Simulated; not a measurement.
## Ge started on a Cl site in rocksalt LiCl, 64 atoms, charge −1

All numbers come from an electronic-structure code (PAW, plane waves, no spin–orbit coupling) at the single k point (¼, ¼, ¼) without its symmetry partners. The atoms were relaxed with PBEsol in a fixed cell; other functionals are single points on those atoms unless said otherwise. The valence top and gap of the host come from its small cell on a dense mesh, with the band extrema sought between the mesh points, lined up by the mean potential, PBEsol gap 6.34 eV, r²SCAN gap 7.46 eV. The charge correction uses an assumed dielectric constant of 11.

Cell: a = 10.133 Å, b = 10.133 Å, c = 10.133 Å, α = 90.00°, β = 90.00°, γ = 90.00°.

Nearest atoms after relaxation, from the placed atom (for vacancies from the middle of the vacant sites): Li at 2.56 Å, Li at 2.56 Å, Li at 2.56 Å, Li at 2.56 Å, Li at 2.56 Å, Li at 2.56 Å.

Chemical potentials μ are those of reference phases of the elements at zero temperature by the same functional (the usual solids, diamond for C, grey Sn, and the molecules H2, N2, O2, F2, Cl2, Br2 and S8).

```tsv
functional	E(defect) − E(host) − Σ nμ + q·E_VBM (eV)	monopole (eV)	alignment (eV)	formation energy at E_F = VBM (eV)	moment (μB)	wall time, shared host
PBEsol	11.13	0.18	0.10	11.41	0 (no spin)	110 s on 8 threads of Neoverse-N1 (relaxation)
r²SCAN	12.23	0.18	0.11	12.52	0 (no spin)	86 s on 8 threads of Neoverse-N1
```

Task: How does the monopole term follow by hand for this cubic cell?

Result: q²·α·e²/(4πε₀)/(2εL) with the Madelung constant α = 2.837 and e²/4πε₀ = 14.40 eV·Å: 1 × 2.837 × 14.40 / (2 × 11 × 10.133) = 0.18 eV.

r²SCAN one-electron levels near the gap (the ten most localised at most), from the host's valence top, not corrected for the charge's images:

```csv
level (eV),spin,filling,atoms sharing it,element of the atom with most weight
-0.20,both,2.00,32.3,spread
-0.17,both,2.00,26.7,spread
-0.17,both,2.00,29.1,spread
-0.17,both,2.00,29.9,spread
-0.07,both,2.00,27.9,spread
-0.07,both,2.00,27.9,spread
-0.02,both,2.00,30.4,spread
4.25,both,2.00,4.1,Ge
4.54,both,1.01,3.4,Ge
4.54,both,0.99,3.4,Ge
```

The runs had no spin polarisation though PBEsol leaves holes or close levels at the Fermi level; a state of higher spin may be lower.

All elements are taken at their own reference at once; growth conditions shift these energies, within the limits that competing phases set.

One k point and a cell of this size can leave errors of several tenths of an eV in such numbers.
